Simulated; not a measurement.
input.yaml

```yaml
crystal:
  lattice:
    - [2.4174500094, 0.0, 0.0]
    - [-1.2087250047, 2.0935731205, 0.0]
    - [0.0, 0.0, 7.8775997347]
  atoms:
    - { symbol: Co, position: [0.0, 0.0, 1.0] }
    - { symbol: Co, position: [0.0, 0.0, 0.5] }
    - { symbol: Co, position: [0.3333333333, 0.6666666667, 0.25] }
    - { symbol: Co, position: [0.6666666667, 0.3333333333, 0.75] }
hamiltonian:
  xc: r2scan
  pseudopotentials:
    kind: paw
    paw:
      Co: "pseudopotentials/Co.paw"
basis:
  ecutwfc: 500
  fft_grid_basis: typed
kpoints:
  mp_grid: { grid: [20, 20, 6], shift: [0, 0, 0] }
magnetization:
  spin_polarized: false
scf:
  occupations: { method: fermi_dirac, width: 0.1 }
```

Output

```
Engine: dft, x86_64-unknown-linux-gnu
Pseudopotentials: kind: paw
Pseudopotential: Co, paw, valence charge 17, recommended cutoff 500 eV (meta_gga) 
Functional definition: r2SCAN
  parameter k0 = 0.174
  parameter k1 = 0.065
  parameter a1 = 4.9479
  exchange = r2scan_x(k0 = k0, k1 = k1, a1 = a1)
  correlation = r2scan_c
Crystal: 4 atoms, lattice volume = 39.869 Å³
Basis set: ecut = 500 eV, 1031 PW (Γ), exchange–correlation on 72×72×240 points (64 copies of the dense FFT grid, shifted against one another)
Bands: 41, of which v1, the nominal top of the filled ones, is band 34 counted from 1 (33 counted from 0)
Symmetry: 24 space group operations
Space group: P63/mmc (ITA 194), of the structure as read, at distance tolerance 3.4e-5 Å
k-points: 176 of 2400
Non-local potential: Co, projectors of the file, l = 0: 3, l = 1: 2, l = 2: 3, l = 3: 1
PAW form: soft (Blöchl's): semilocal exchange-correlation on the pseudo side does not see the compensation charge
PAW frozen core: Co, regenerated for the run's functional (the file was generated under x = pbe(κ = 0.804, μ = 0.2195149727645171), c = pbe(β = 0.06672455060314922))
PAW one-centre angular grid: Co, 590 points (default); XC on 160 Gauss nodes
Initial density: superposition of atomic densities (neutral atoms: chi_scale 0, normalization atom), corrected by the library's trained network
Initial wavefunctions: pseudopotential atomic-orbital guess
Functional: x = r2scan, c = r2scan; τ floored in thin density (d = 2e-4 eV/Å³)
SCF iter   1: F=—  HF=-20524.100482 eV  |F-HF|=—  |Δ(HF+E_count)|=         —  Δρ=1.31e-2  dr2=3.78e-2  dr2_τ=1.10e-1  ethr=1.77e-3  ⟨swp⟩=5.8  Hψ=22076  notcnv=0  defer=16
SCF iter   2: F=—  HF=-20524.319953 eV  |F-HF|=—  |Δ(HF+E_count)|=   2.19e-1  Δρ=4.24e-2  dr2=5.90e-1  dr2_τ=4.87e-3  ethr=5.56e-5  ⟨swp⟩=2.0  Hψ=15396  notcnv=0  defer=25
SCF iter   3: F=—  HF=-20524.412559 eV  |F-HF|=—  |Δ(HF+E_count)|=   9.26e-2  Δρ=1.01e-1  dr2=3.77e0  dr2_τ=3.10e-2  ethr=5.56e-5  ⟨swp⟩=2.1  Hψ=14070  notcnv=0  defer=25  recentre
SCF iter   4: F=—  HF=-20524.300448 eV  |F-HF|=—  |Δ(HF+E_count)|=   1.12e-1  Δρ=7.82e-3  dr2=1.00e-2  dr2_τ=1.45e-3  ethr=5.56e-5  ⟨swp⟩=2.0  Hψ=12115  notcnv=0  defer=25
SCF iter   5: F=—  HF=-20524.303747 eV  |F-HF|=—  |Δ(HF+E_count)|=   3.30e-3  Δρ=6.29e-3  dr2=7.54e-3  dr2_τ=2.65e-4  ethr=1.47e-5  ⟨swp⟩=2.0  Hψ=10243  notcnv=0  defer=25
SCF iter   6: F=—  HF=-20524.304144 eV  |F-HF|=—  |Δ(HF+E_count)|=   3.97e-4  Δρ=7.64e-3  dr2=1.98e-2  dr2_τ=1.97e-4  ethr=1.11e-5  ⟨swp⟩=2.0  Hψ=11129  notcnv=0  defer=25
SCF iter   7: F=—  HF=-20524.303711 eV  |F-HF|=—  |Δ(HF+E_count)|=   4.33e-4  Δρ=4.92e-3  dr2=8.46e-3  dr2_τ=5.96e-5  ethr=1.11e-5  ⟨swp⟩=1.0  Hψ=7255  notcnv=0  defer=25
SCF iter   8: F=—  HF=-20524.303535 eV  |F-HF|=—  |Δ(HF+E_count)|=   1.75e-4  Δρ=1.37e-3  dr2=6.80e-4  dr2_τ=6.94e-6  ethr=1.11e-5  ⟨swp⟩=1.0  Hψ=7191  notcnv=0  defer=25
SCF iter   9: F=—  HF=-20524.303523 eV  |F-HF|=—  |Δ(HF+E_count)|=   1.27e-5  Δρ=3.95e-4  dr2=5.30e-5  dr2_τ=5.57e-7  ethr=1.00e-6  ⟨swp⟩=1.0  Hψ=7208  notcnv=0  defer=25
SCF iter  10: F=—  HF=-20524.303516 eV  |F-HF|=—  |Δ(HF+E_count)|=   6.83e-6  Δρ=2.79e-4  dr2=2.67e-5  dr2_τ=4.02e-7  ethr=7.79e-8  ⟨swp⟩=1.0  Hψ=7191  notcnv=0  defer=25
SCF iter  11: F=—  HF=-20524.303515 eV  |F-HF|=—  |Δ(HF+E_count)|=   7.90e-7  Δρ=6.72e-5  dr2=1.53e-6  dr2_τ=1.35e-8  ethr=3.92e-8  ⟨swp⟩=1.0  Hψ=7191  notcnv=0  defer=25
SCF iter  12: F=—  HF=-20524.303515 eV  |F-HF|=—  |Δ(HF+E_count)|=   5.58e-8  Δρ=2.95e-5  dr2=2.83e-7  dr2_τ=4.86e-9  ethr=2.25e-9  ⟨swp⟩=1.0  Hψ=7191  notcnv=0  defer=25
SCF iter  13: F=-20524.303515 eV  HF=-20524.303515 eV  |F-HF|=3.11e-8  |Δ(HF+E_count)|=   1.07e-8  Δρ=1.03e-5  dr2=3.50e-8  dr2_τ=9.28e-10  ethr=1.47e-10  ⟨swp⟩=2.0  Hψ=13500  notcnv=0
SCF 1 converged in 13 iterations: F = -20524.303515 eV  dr2 = 3.50e-8
SCF converged after 13 iterations
Free energy (F): -20524.303515 eV
Harris-Foulkes:  -20524.303515 eV  (|F-HF|=3.11e-8)
Internal energy: -20524.019440 eV  (E = F + TS)
E sigma→0 (E₀):  -20524.161477 eV
Entropy (-TS):   -0.284075 eV (-71.019 meV/atom)
Fermi energy:    20.404358 eV
--- Per-component energies (eV) ---
  E_band       = -947.555262
  E_kinetic    = 1829.946388
  E_local      = -10849.662692  (includes V_loc(G=0)·N_el)
  E_nonlocal   = 1820.944438
  E_hartree    = 4573.383470
  E_xc         = -634.317269
  E_vxc        = -925.300723  (∫ρ·V_xc dr)
  E_paw        = -6093.207220  (= ΣΔE_a)
  E_vpaw       = -2029.415070  (= ΣTr[D̂ρ^β])
  E_aug_tail   = 0.000129  (compensation charges beyond the density's cutoff)
  E_vtau       = 59.167588  (kinetic-family band-sum trace: ∫τ·v_τ [+ j·A + Jᵃ·Aᵃ] dr)
  E_ewald      = -11169.925859
  E_core_change = -1.180825  (= ΣΔE_core)
  E_smearing   = -0.284075  (= −TS)
  E_closure    = -0.000000  (closes the sum)
  Σ components = -20524.303515   (vs F -20524.303515, Δ=0.00e0)
```

Launched by

```sh
dft run input.yaml --threads 1 --pin off --max-ram 3584MiB --backend cpu --events-out ev --progress --plain --runs-dir out
```

On 1 thread of Intel(R) Xeon(R) Platinum 8259CL CPU @ 2.50GHz (Skylake/Cascade Lake) (shared host) this took about 47 s of wall time and 47 s of CPU time.
